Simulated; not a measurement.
Ge, beta-Sn type: geometry optimisation

All numbers below come from an electronic-structure code, DFT, PBE, plane waves (420 eV) with PAW, scalar-relativistic.

k-point mesh 12×12×9, Fermi-Dirac smearing 0.1 eV, no spin polarisation. Cell and atoms relax.

Starting structure:

```
CELL_PARAMETERS angstrom
-2.64472 2.64472 1.44401
2.64472 -2.64472 1.44401
2.64472 2.64472 -1.44401
ATOMIC_POSITIONS crystal
Ge 0.00000 0.00000 0.00000
Ge 0.75000 0.25000 0.50000
```

Question: The pressure at the start is -2.8 GPa. By how much does the volume change?

Answer: From 20.20 to 19.31 Å³ per atom, -4.4 %. The final cell has a = 5.197 Å, c = 2.860 Å (c/a = 0.550).

Question: How much energy does the relaxation gain?

Answer: 8.6 meV per atom.

The k-point mesh keeps fewer symmetry operations than the starting structure has, so the cell can leave it.

Timing: the PBE relaxation behind this (2 atoms in its input) needed 98 s of wall time on one thread of Intel Xeon Platinum 8259CL (Skylake/Cascade Lake). The host was shared, so the time is rough. The program was a development build.
